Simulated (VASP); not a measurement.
# Settings for Pt: self-consistent run

Pt, P6_3/mmc (no. 194), 2 atoms in the cell. R2SCAN; PAW potentials Pt (PBE set). VASP 6.6.1.

Wanted: energy within 0.2 meV/atom; Fermi level within 0.005 eV.

What the run is for: comparing ways to start.

POSCAR:
```
Pt
1.0
    2.7606656158      0.0000000000      0.0000000000
   -1.3803328079      2.3908065546      0.0000000000
    0.0000000000      0.0000000000      4.7921340000
Pt
2
Direct
    0.3333333333      0.6666666667      0.2500000000
    0.6666666667      0.3333333333      0.7500000000
```

## How the run starts

| How the run starts | Energy less reference (meV/atom) | Fermi level (eV) | Time (s) |
|---|---|---|---|
| from scratch: 21 SCF iterations | 0.00 | 10.0706 | 162 |
| PBE orbitals (WAVECAR): 11 + 10 SCF iterations (time of both runs) | 0.00 | 10.0705 | 109 |
| PBE density (CHGCAR): 11 + 23 SCF iterations (time of both runs) | 0.00 | 10.0708 | 198 |
| loose PBE orbitals: 9 + 10 SCF iterations (time of both runs) | 0.00 | 10.0705 | 101 |

## Question

For each series: keep the first row unless others stay within the tolerance and take at least 30 % less time, and then take the fastest.

## Answer

- How the run starts: loose PBE orbitals: 9 + 10 SCF iterations (time of both runs)

## All choices together

| Input | Energy less reference (meV/atom) | Fermi level (eV) | Time (s) |
|---|---|---|---|
| chosen settings | 0.00 | 10.0705 | 101 |
| reference settings throughout | 0.00 | 10.0706 | 162 |

The tolerance is met.

## The input

INCAR.step1:
```
SYSTEM = Pt
ALGO = Normal ; EDIFF = 0.001
ENCUT = 500 ; GGA = PE
GGA_COMPAT = .False. ; ISIF = 2
ISMEAR = 1 ; LASPH = .True.
LCHARG = .True. ; LREAL = .False.
LWAVE = .True. ; NELM = 120
PREC = Accurate ; SIGMA = 0.1
```

INCAR.step2:
```
SYSTEM = Pt
ALGO = Normal ; EDIFF = 1E-6
ENCUT = 500 ; GGA_COMPAT = .False.
ISIF = 2 ; ISMEAR = 1
ISTART = 1 ; LASPH = .True.
LCHARG = .False. ; LMIXTAU = .True.
LREAL = .False. ; LWAVE = .False.
METAGGA = R2SCAN ; NELM = 120
PREC = Accurate ; SIGMA = 0.1
```

KPOINTS:
```
k-points
0
Gamma
  14 14 7
```

Commands (each step's output is kept before the next begins):
```
cat potpaw_PBE.64/Pt/POTCAR > POTCAR
cp INCAR.step1 INCAR
mpirun -np 1 vasp_std > vasp.out
cp INCAR.step2 INCAR
mpirun -np 1 vasp_std > vasp.out
```

The chosen input took VASP 6.6.1 101 s on 1 core (Intel Xeon Platinum 8259CL @ 2.50GHz (Skylake/Cascade Lake)), a shared host.
